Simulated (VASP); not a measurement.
# Cu: self-consistent run

Cu, C2/m (no. 12), 2 atoms in the cell. LDA; PAW potentials Cu (LDA set).

The cell is changed on purpose: last atom moved by 0.05 Å along z, cell strained by -1.0% along z.

What the run is for: forces.

## Input

INCAR:
```
SYSTEM = Cu
GGA      = CA             ! functional
ISMEAR   = 1              ! smearing method
SIGMA    = 0.05           ! smearing width, eV
LWAVE    = .FALSE.        ! write WAVECAR
LCHARG   = .FALSE.        ! write CHGCAR
ISIF     = 2              ! what is computed and relaxed
PREC     = Accurate       ! precision mode
LASPH    = .TRUE.         ! aspherical terms in the spheres
LREAL    = .FALSE.        ! projectors in reciprocal space
ALGO     = Normal         ! electronic algorithm
EDIFF    = 1E-8           ! SCF threshold, eV
NELM     = 120            ! most SCF steps
GGA_COMPAT= .FALSE.      
ENCUT    = 620            ! plane-wave cutoff, eV
KPAR     = 8            
NBANDS   = 31             ! bands
ADDGRID  = .FALSE.       
```

KPOINTS:
```
Automatic mesh
0
Gamma
  22 22 21
  0 0 0
```

POSCAR:
```
Cu
1.0
    1.2184636900     -3.9763780104      0.0000000000
    1.2184636900      3.9763780104      0.0000000000
    0.0000000000      0.0000000000      2.4507405683
Cu
2
Direct
    0.8661333500      0.1338666500      0.7500000000
    0.1338666500      0.8661333500      0.2701979800
```

Commands:
```
cat potpaw_LDA.64/Cu/POTCAR > POTCAR
mpirun -np 8 vasp_std > vasp.out
```

## Result

- Pressure (GPa): -5.22
- Gap on the mesh (eV): 0.000
- Fermi level (eV): 7.249

The largest force is 0.133 eV/A.

VASP 6.6.1 took 557 s on 8 cores (Intel Xeon Platinum 8259CL @ 2.50GHz (Skylake/Cascade Lake)), a shared host.
